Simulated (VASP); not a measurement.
# CdS: molecular dynamics with a monitored distance, by stops when the distance exceeds

CdS, F-43m (no. 216), 8 atoms in the cell. PBE, molecular dynamics; PAW potentials Cd, S (PBE set).

| Stops when the distance exceeds (Å) | Largest distance met (Å) | Steps run | Mean temperature (K) | Time (s) |
|---|---|---|---|---|
| 2.677 | 2.526 | 80 | 488 | 106 |
| 4.041 | 2.526 | 80 | 488 | 111 |

Limits: 160 fs of 8 atoms are too short for converged averages; the distance is that to the nearest periodic copy, which so small a cell caps.

## Input of the first row

INCAR:
```
SYSTEM = CdS
GGA = PE
PREC = Normal
ENCUT = 280
EDIFF = 1E-5
NELMIN = 4
NELM = 60
ALGO = Normal
LREAL = Auto
LASPH = .TRUE.
ISMEAR = 0
SIGMA = 0.05
ISYM = 0
LWAVE = .FALSE.
LCHARG = .FALSE.
IBRION = 0
NSW = 80
POTIM = 2.0
TEBEG = 600
TEEND = 600
ISIF = 2
MDALGO = 1
ANDERSEN_PROB = 0.05
RANDOM_SEED = 856149 0 0
VALUE_MAX = 2.677
VALUE_MIN = 1.263
KPAR = 2
```

KPOINTS:
```
k-points
0
Monkhorst-Pack
  2 2 2
```

ICONST:
```
R 1 8 7
```

POSCAR:
```
CdS
1.0
    5.8330000000      0.0000000000      0.0000000000
    0.0000000000      5.8330000000      0.0000000000
    0.0000000000      0.0000000000      5.8330000000
Cd S
4 4
Direct
    0.0000000000      0.0000000000      0.0000000000
    0.0000000000      0.5000000000      0.5000000000
    0.5000000000      0.0000000000      0.5000000000
    0.5000000000      0.5000000000      0.0000000000
    0.2500000000      0.2500000000      0.2500000000
    0.2500000000      0.7500000000      0.7500000000
    0.7500000000      0.2500000000      0.7500000000
    0.7500000000      0.7500000000      0.2500000000
```

Commands:
```
cat potpaw_PBE.64/Cd/POTCAR potpaw_PBE.64/S/POTCAR > POTCAR
mpirun -np 2 vasp_std > vasp.out
```

Changes of the last row against the first:
```
- VALUE_MAX = 2.677
+ VALUE_MAX = 4.041
```

VASP 6.6.1 took 106 s on 2 cores (Intel Xeon 6975P-C (Granite Rapids)), a shared host.
